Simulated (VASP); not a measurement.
# PbS (Galena) with and without spin-orbit coupling, part 2 of 4

What does spin-orbit coupling change in PbS (Galena), and what does it cost? All runs use PBE. Left out of this account: 1 further run (self-consistent run: a reference on another mesh). The start is a cell from a database of measured crystal structures.

VASP 6.6.1, plane waves and PAW; the level of theory is named at each step.

So far. Step 2 (Band structure (PBE)): The gap is 0.37 eV, direct at L.

The database entry behind the starting cell differs from later determinations by our own check (about 0.1 % short), so it need not match the best structure at ambient conditions.

**3. Bands along the symmetry lines (PBE + SOC)**

This step: PBE, spin-orbit coupling; plane waves and PAW (Pb_d, S) (VASP 6.6.1).

The mesh alone shows little of the dispersion and can miss band extrema, so KPOINTS_OPT adds a path through the symmetry points after the self-consistent cycle. Spin-orbit coupling needs spinors and the noncollinear program, where each band holds one electron.

INCAR reads:

```
SYSTEM = PbS
PREC = Accurate
ENCUT = 400
EDIFF = 1E-06
NELM = 100
ISMEAR = -1
SIGMA = 0.05
LREAL = .FALSE.
ALGO = Normal
GGA = PE
LNONCOLLINEAR = .TRUE.
MAGMOM = 0 0 0 0 0 0
NBANDS = 32
GGA_COMPAT = .FALSE.
LASPH = .TRUE.
LSORBIT = .TRUE.
LORBIT = 11
LWAVE = .FALSE.
LCHARG = .FALSE.
KPAR = 2
```

POSCAR reads:

```
PbS
1.0
    0.0000000000      2.9657500000      2.9657500000
    2.9657500000      0.0000000000      2.9657500000
    2.9657500000      2.9657500000      0.0000000000
Pb S
1 1
Direct
    0.0000000000      0.0000000000      0.0000000000
    0.5000000000      0.5000000000      0.5000000000
```

KPOINTS reads:

```
Automatic mesh
0
Gamma
6 6 6
0 0 0
```

KPOINTS_OPT reads:

```
Line mode
16
Line-mode
Reciprocal
  0.00000000   0.00000000   0.00000000 GAMMA
  0.50000000   0.00000000   0.50000000 X

  0.50000000   0.00000000   0.50000000 X
  0.50000000   0.25000000   0.75000000 W

  0.50000000   0.25000000   0.75000000 W
  0.37500000   0.37500000   0.75000000 K

  0.37500000   0.37500000   0.75000000 K
  0.00000000   0.00000000   0.00000000 GAMMA

  0.00000000   0.00000000   0.00000000 GAMMA
  0.50000000   0.50000000   0.50000000 L

  0.50000000   0.50000000   0.50000000 L
  0.62500000   0.25000000   0.62500000 U

  0.62500000   0.25000000   0.62500000 U
  0.50000000   0.25000000   0.75000000 W

  0.50000000   0.25000000   0.75000000 W
  0.50000000   0.50000000   0.50000000 L

  0.50000000   0.50000000   0.50000000 L
  0.37500000   0.37500000   0.75000000 K

  0.62500000   0.25000000   0.62500000 U
  0.50000000   0.00000000   0.50000000 X
```

Potentials, in the order of the species: Pb_d and S (PBE family, release 64).

Launch:

```bash
> mpirun -np 2 vasp_ncl
```

The program printed:

```text
[... set-up lines as in an earlier step ...]
 entering main loop
       N       E                     dE             d eps       ncg     rms          rms(c)
DAV:   1     0.197146307154E+03    0.19715E+03   -0.78105E+03  1024   0.110E+03
DAV:   2     0.107896385272E+02   -0.18636E+03   -0.17771E+03  1088   0.343E+02
DAV:   3    -0.871424159472E+01   -0.19504E+02   -0.19073E+02  1360   0.131E+02
DAV:   4    -0.952098009700E+01   -0.80674E+00   -0.80575E+00  1208   0.286E+01
DAV:   5    -0.956238560736E+01   -0.41406E-01   -0.41403E-01  1616   0.623E+00    0.456E+00
DAV:   6    -0.912392322441E+01    0.43846E+00   -0.10177E+00  1520   0.878E+00    0.306E+00
DAV:   7    -0.913353210718E+01   -0.96089E-02   -0.18063E-01  1232   0.225E+00    0.201E+00
DAV:   8    -0.914005772912E+01   -0.65256E-02   -0.36233E-02  1400   0.218E+00    0.819E-01
DAV:   9    -0.913642066163E+01    0.36371E-02   -0.78822E-03  1464   0.978E-01    0.240E-01
DAV:  10    -0.913643128378E+01   -0.10622E-04   -0.20668E-03  1432   0.344E-01    0.694E-02
DAV:  11    -0.913652581330E+01   -0.94530E-04   -0.30208E-04  1216   0.108E-01    0.468E-02
DAV:  12    -0.913653321738E+01   -0.74041E-05   -0.34087E-05  1256   0.730E-02    0.188E-02
DAV:  13    -0.913653173326E+01    0.14841E-05   -0.46917E-06  1304   0.170E-02    0.400E-03
DAV:  14    -0.913653175883E+01   -0.25565E-07   -0.78467E-07  1032   0.635E-03
   1 F= -.91365318E+01 E0= -.91352576E+01  d E =-.254834E-02  mag=     0.0000     0.0000    -0.0000
 Start KPOINTS_OPT (optional k-point list driver)
k-point batch [1-16\160]
       N       E                     dE             ncg
DAV:   1     0.157272039272E+04   -0.25294E+04     1024
DAV:   2    -0.140372401412E+04   -0.29764E+04     1072
DAV:   3    -0.171617159482E+04   -0.31245E+03     1296
DAV:   4    -0.172774520279E+04   -0.11574E+02     1304
DAV:   5    -0.172828841736E+04   -0.54321E+00     1552
DAV:   6    -0.172829307189E+04   -0.46545E-02     1344
DAV:   7    -0.172829322241E+04   -0.15052E-03     1592
DAV:   8    -0.172829322381E+04   -0.14031E-05     1288
DAV:   9    -0.172829322389E+04   -0.71722E-07      896
[...]
k-point batch [145-160\160]
       N       E                     dE             ncg
DAV:   1     0.140543510373E+04   -0.81351E+04     1024
DAV:   2    -0.151317857567E+04   -0.29186E+04     1024
DAV:   3    -0.180270250835E+04   -0.28952E+03     1376
DAV:   4    -0.181355194467E+04   -0.10849E+02     1248
DAV:   5    -0.181409314847E+04   -0.54120E+00     1648
DAV:   6    -0.181409826235E+04   -0.51139E-02     1320
DAV:   7    -0.181409840521E+04   -0.14286E-03     1648
DAV:   8    -0.181409840669E+04   -0.14854E-05     1200
DAV:   9    -0.181409840676E+04   -0.64393E-07      904
```

Elapsed: 3.1 min, on 2 MPI ranks of Intel Xeon Platinum 8488C (Sapphire Rapids), shared host; peak memory 0.5 GiB.

From OUTCAR (step 3):

```text
The static configuration has the point symmetry O_h .

 Found     16 irreducible k-points:

   k-points           NKPTS =     16   k-points in BZ     NKDIM =     16   number of bands    NBANDS=     32

   NELECT =      20.0000    total number of electrons

 E-fermi :   5.7998

 k-point     1 :       0.0000    0.0000    0.0000
  band No.  band energies     occupation
    ...
     16       3.3488      1.00000
     17       3.6807      1.00000
     18       3.6807      1.00000
     19       3.6807      1.00000
     20       3.6807      1.00000
     21       9.4454      0.00000
     22       9.4454      0.00000
     23      11.7595      0.00000
     24      11.7595      0.00000
     25      11.7595      0.00000
    ...

 k-point     2 :       0.1667    0.0000    0.0000
  band No.  band energies     occupation
    ...
     16       3.5196      1.00000
     17       3.7398      1.00000
     18       3.7398      1.00000
     19       4.1600      1.00000
     20       4.1600      1.00000
     21       8.4012      0.00000
     22       8.4012      0.00000
     23       9.9001      0.00000
     24       9.9001      0.00000
     25      10.3940      0.00000
    ...

  Total        0.5629545      0.5629545      0.5629545      0.0000000      0.0000000      0.0000000
  in kB       17.2882189     17.2882189     17.2882189      0.0000000      0.0000000      0.0000000
  external PRESSURE =      17.2882189 kB  Pullay stress =       0.0000000 kB

 POSITION                                       TOTAL-FORCE (eV/Angst)
 -----------------------------------------------------------------------------------
      0.00000      0.00000      0.00000         0.000000      0.000000      0.000000
      2.96575      2.96575      2.96575        -0.000000      0.000000     -0.000000
 -----------------------------------------------------------------------------------
    total drift:                               -0.000000      0.000000      0.000000

  FREE ENERGIE OF THE ION-ELECTRON SYSTEM (eV)
  ---------------------------------------------------
  free  energy   TOTEN  =        -9.1365317588 eV

  energy  without entropy=       -9.1339834179  energy(sigma->0) =       -9.13525759

 Spin-Orbit-Coupling matrix elements
 Ion:    1  E_soc:     -0.7957549
 Ion:    2  E_soc:     -0.0038493

 total charge
# of ion       s       p       d       tot
------------------------------------------
    1        1.477   0.529   9.847  11.853
    2        1.355   2.325   0.000   3.680
--------------------------------------------------
tot          2.832   2.854   9.847  15.533

 magnetization (x)
# of ion       s       p       d       tot
------------------------------------------
    1        0.000   0.000   0.000   0.000
    2       -0.000  -0.000   0.000  -0.000
--------------------------------------------------
tot          0.000  -0.000   0.000   0.000

 magnetization (y)
# of ion       s       p       d       tot
------------------------------------------
    1        0.000   0.000   0.000   0.000
    2       -0.000  -0.000   0.000  -0.000
--------------------------------------------------
tot          0.000   0.000   0.000   0.000

 magnetization (z)
# of ion       s       p       d       tot
------------------------------------------
    1        0.000  -0.000   0.000   0.000
    2        0.000   0.000   0.000   0.000
--------------------------------------------------
tot          0.000  -0.000   0.000   0.000

[... 7 parts as in an earlier step ...]

[... 5 further parts left out ...]
```

LASPH is switched on together with spin-orbit coupling, so the change from the scalar run holds both. VASP adds spin-orbit coupling inside the spheres on scalar-relativistic partial waves, which describe the 6p1/2 states imperfectly, so such gaps can be off by a tenth of an eV or more.

This step gave:

- SCF cycles: 14
- bands: 32
- free energy (TOTEN): -9.137 eV
- energy at zero smearing: -9.135 eV
- Fermi energy: 5.800 eV
- pressure: 1.729 GPa
- least gap on mesh and path: 0.02030 eV
- least direct gap on mesh and path: 0.02030 eV
- conduction bottom at k: 0.5, 0, 0
- least direct gap at k: 0.5, 0, 0

On-site spin-orbit energy by atom:

```csv
atom,on-site spin-orbit energy (eV)
Pb1,-0.796
S2,-0.004
```

Electronic bands along the path, in eV, zero at the valence-band top; v1 is the highest filled band, c1 the lowest empty one:

```csv
point,v4,v3,v2,v1,c1,c2,c3,c4
Γ,-2.11,-2.11,-2.11,-2.11,3.66,3.66,5.97,5.97
0.47 of the way,-2.67,-2.67,-1.49,-1.49,2.01,2.01,4.48,4.48
X,-3.62,-3.62,-3.32,-3.32,3.90,3.90,4.62,4.62
0.47 of the way,-3.76,-3.76,-2.53,-2.53,3.67,3.67,4.25,4.25
W,-4.32,-4.32,-1.05,-1.05,2.01,2.01,4.55,4.55
0.47 of the way,-3.87,-3.87,-1.53,-1.53,2.44,2.44,4.33,4.33
K,-3.00,-3.00,-2.47,-2.47,3.04,3.04,4.15,4.15
0.47 of the way,-1.74,-1.74,-0.54,-0.54,0.99,0.99,2.56,2.56
Γ,-2.11,-2.11,-2.11,-2.11,3.66,3.66,5.97,5.97
0.47 of the way,-2.00,-2.00,-1.28,-1.28,1.96,1.96,3.31,3.31
L,-1.80,-1.80,0.00,0.00,0.02,0.02,1.64,1.64
0.47 of the way,-2.27,-2.27,-1.30,-1.30,1.41,1.41,2.70,2.70
U,-3.00,-3.00,-2.47,-2.47,3.04,3.04,4.15,4.15
0.47 of the way,-3.76,-3.76,-1.65,-1.65,2.55,2.55,4.29,4.29
W,-4.32,-4.32,-1.05,-1.05,2.01,2.01,4.55,4.55
0.47 of the way,-3.16,-3.16,-1.02,-1.02,1.44,1.44,3.47,3.47
L,-1.80,-1.80,0.00,0.00,0.02,0.02,1.64,1.64
0.47 of the way,-2.27,-2.27,-1.30,-1.30,1.41,1.41,2.70,2.70
K,-3.00,-3.00,-2.47,-2.47,3.04,3.04,4.15,4.15
jump to U,-3.00,-3.00,-2.47,-2.47,3.04,3.04,4.15,4.15
0.47 of the way,-3.40,-3.40,-3.06,-3.06,3.77,3.77,4.56,4.56
X,-3.62,-3.62,-3.32,-3.32,3.90,3.90,4.62,4.62
```

Of the projections kept (Pb, S), the largest for each band there; the rest of the weight can lie on other orbitals:

```csv
point,v4,v3,v2,v1,c1,c2,c3,c4
Γ,S 0.90,S 0.90,S 0.90,S 0.90,Pb 0.82,Pb 0.82,Pb 0.89,Pb 0.89
X,S 0.73,S 0.73,S 0.78,S 0.78,Pb 1.00,Pb 1.00,Pb 0.52,Pb 0.52
W,S 0.71,S 0.71,S 0.80,S 0.80,Pb 0.86,Pb 0.86,S 0.62,S 0.62
K,S 0.76,S 0.76,S 0.61,S 0.61,Pb 0.52,Pb 0.52,Pb 0.64,Pb 0.64
Γ,S 0.90,S 0.90,S 0.90,S 0.90,Pb 0.82,Pb 0.82,Pb 0.89,Pb 0.89
L,S 0.94,S 0.94,S 0.61,S 0.61,Pb 0.79,Pb 0.79,Pb 0.95,Pb 0.95
```

The gap is 0.02 eV, direct at L. Spin-orbit coupling moves it by -0.34 eV. The run took 4.4 times the core time, with 32 spinor bands against 22. The valence top at Γ, threefold or sixfold with spin, splits into a fourfold and a twofold level, 0.33 eV apart.

**4. Density of states (PBE)**

This step: PBE; plane waves and PAW (Pb_d, S) (VASP 6.6.1).

Here the states are counted by energy and projected on the atoms.

INCAR reads:

```
SYSTEM = PbS
PREC = Accurate
ENCUT = 400
EDIFF = 1E-06
NELM = 100
ISMEAR = -5
SIGMA = 0.05
LREAL = .FALSE.
ALGO = Normal
GGA = PE
NBANDS = 22
LORBIT = 11
LWAVE = .FALSE.
LCHARG = .FALSE.
KPAR = 2
NEDOS = 2001
```

POSCAR is that of step 3.

KPOINTS is that of step 3.

Launch:

```bash
> mpirun -np 2 vasp_std
```

The program printed:

```text
[... set-up lines as in an earlier step ...]
 entering main loop
       N       E                     dE             d eps       ncg     rms          rms(c)
DAV:   1     0.159571366896E+03    0.15957E+03   -0.77258E+03   726   0.776E+02
DAV:   2     0.349186418457E+01   -0.15608E+03   -0.14745E+03   764   0.255E+02
DAV:   3    -0.888791457554E+01   -0.12380E+02   -0.12277E+02   862   0.763E+01
DAV:   4    -0.922581177150E+01   -0.33790E+00   -0.33764E+00   856   0.129E+01
DAV:   5    -0.923852786512E+01   -0.12716E-01   -0.12716E-01  1050   0.251E+00    0.461E+00
DAV:   6    -0.875304877830E+01    0.48548E+00   -0.10670E+00  1064   0.618E+00    0.327E+00
DAV:   7    -0.875431859054E+01   -0.12698E-02   -0.13827E-01   890   0.150E+00    0.189E+00
DAV:   8    -0.875780049767E+01   -0.34819E-02   -0.15371E-02   814   0.104E+00    0.242E-01
DAV:   9    -0.875719510176E+01    0.60540E-03   -0.30339E-03  1050   0.389E-01    0.993E-02
DAV:  10    -0.875738866450E+01   -0.19356E-03   -0.41935E-04   776   0.932E-02    0.850E-02
DAV:  11    -0.875740057555E+01   -0.11911E-04   -0.65287E-05   874   0.699E-02    0.281E-02
DAV:  12    -0.875740141643E+01   -0.84087E-06   -0.27549E-06   870   0.100E-02
   1 F= -.87574014E+01 E0= -.87574014E+01  d E =0.000000E+00
```

Elapsed: 8.2 s, on 2 MPI ranks; peak memory 0.29 GiB; 15 s of CPU time.

Parts of OUTCAR (step 4):

```text
The static configuration has the point symmetry O_h .

 Found     16 irreducible k-points:

   NELECT =      20.0000    total number of electrons

 E-fermi :   5.8398

 k-point     1 :       0.0000    0.0000    0.0000
  band No.  band energies     occupation
    ...
      6      -7.7773      2.00000
      7      -0.2145      2.00000
      8       3.6471      2.00000
      9       3.6471      2.00000
     10       3.6471      2.00000
     11      11.0358      0.00000
     12      11.0358      0.00000
     13      11.0358      0.00000
     14      12.5522      0.00000
     15      12.5522      0.00000
    ...

 k-point     2 :       0.1667    0.0000    0.0000
  band No.  band energies     occupation
    ...
      6      -7.5439      2.00000
      7      -0.9641      2.00000
      8       3.7208      2.00000
      9       3.7208      2.00000
     10       4.1982      2.00000
     11       9.2372      0.00000
     12       9.8404      0.00000
     13       9.8404      0.00000
     14      12.5013      0.00000
     15      13.1583      0.00000
    ...

  Total        0.6932768      0.6932768      0.6932768      0.0000000      0.0000000      0.0000000
  in kB       21.2903895     21.2903895     21.2903895      0.0000000      0.0000000      0.0000000
  external PRESSURE =      21.2903895 kB  Pullay stress =       0.0000000 kB

 POSITION                                       TOTAL-FORCE (eV/Angst)
 -----------------------------------------------------------------------------------
      0.00000      0.00000      0.00000         0.000000      0.000000     -0.000000
      2.96575      2.96575      2.96575         0.000000      0.000000      0.000000
 -----------------------------------------------------------------------------------
    total drift:                                0.000000      0.000000      0.000000

  FREE ENERGIE OF THE ION-ELECTRON SYSTEM (eV)
  ---------------------------------------------------
  free  energy   TOTEN  =        -8.7574014164 eV

  energy  without entropy=       -8.7574014164  energy(sigma->0) =       -8.75740142

 total charge
# of ion       s       p       d       tot
------------------------------------------
    1        1.489   0.505   9.846  11.840
    2        1.350   2.339   0.000   3.689
--------------------------------------------------
tot          2.839   2.844   9.846  15.529

[... 8 parts as in an earlier step ...]

[... 5 further parts left out ...]
```

The gap is read on the k-mesh alone, so it is an upper bound where the band edges lie off the mesh.

Numbers from this step:

```yaml
scf_cycles: 12
bands: 22
free_energy_toten: -8.757 eV
fermi_energy: 5.840 eV
pressure: 2.129 GPa
gap_on_the_k_mesh: 0.3649 eV
least_direct_gap_on_the_k_mesh: 0.3649 eV
```

The density of states has structure finer than the step of the table below, so its rows give means over 1 eV, whole bins alone (the curve runs from -12.0 to 8.30 eV). Peaks (eV: height): total -8.2: 2.47, -2.2: 2.43, -1.2: 2.13, 4.2: 3.64; S p -8.2: 0.131, -2.2: 1.06, -1.2: 0.818, 4.2: 0.682; Pb p -3.1: 0.228, 4.2: 0.991, 7.5: 0.181; Pb s -8.2: 1.43, -1.2: 0.292; S s -7.7: 0.130, -1.2: 0.0204, 1.8: 0.0819.

States under -12.0 eV and over 8.3 eV are left out. The density of states by energy, zero at the valence-band top; means over each step; values in states/eV/cell:

```csv
energy (eV),total,S p,Pb p,Pb s,S s
-10,0,0,0,0,0
-9,0.105,0.00665,2.1e-4,0.0580,0.00269
-8,1.64,0.0817,0.00441,0.939,0.0869
-7,0.251,0.0105,7.6e-4,0.131,0.0422
-6,0.00895,2.4e-4,6.6e-6,0.00459,0.00207
-5,0.174,0.0463,0.0228,0.00246,3.6e-4
-4,0.929,0.284,0.109,0.0108,0.00340
-3,2.04,0.758,0.184,0.0285,0.00696
-2,1.64,0.690,0.0962,0.0657,0.00690
-1,1.21,0.458,0.0651,0.172,0.0123
0,0.0202,0.00694,0.00121,0.00382,2.4e-4
1,0.195,0.0188,0.0514,0.00299,0.0144
2,1.23,0.118,0.381,0.0134,0.0632
3,1.49,0.169,0.513,0.0116,0.0216
4,2.32,0.419,0.656,0.0156,0.00554
5,0.808,0.207,0.196,0.00217,0.00213
6,0.566,0.0407,0.108,0.00363,0.00218
7,0.934,0.0310,0.128,0.00716,0.00455
```

The gap on this mesh is 0.36 eV. In the top eV of the valence band the largest shares in the PAW spheres are S p 37 %, Pb s 16 % and Pb p 5 %; in the lowest eV of the conduction band, Pb p 25 %, S p 9 % and S s 8 %. The rest lies in smaller channels or between the spheres.

(Part 2 of 4 ends here.)

[Lines on the potential files, build, host, timing and source positions are cut from VASP's logs without a mark.]

[Logs are printed without paths, hosts, clocks, repeated set-up lines and the standing remarks that a program may print on its own settings, such as how far it seeks lower states.]

[Hosts, paths, dates, database ids (printed as entryN), source tags and the programs' standing remarks are cut or masked in the printed files.]

[A measured line is paired with the nearest computed mode of its activity, which favours agreement.]

[In band tables of VASP the shares of atoms and orbitals are scaled to a sum of 1 inside the atoms' spheres.]
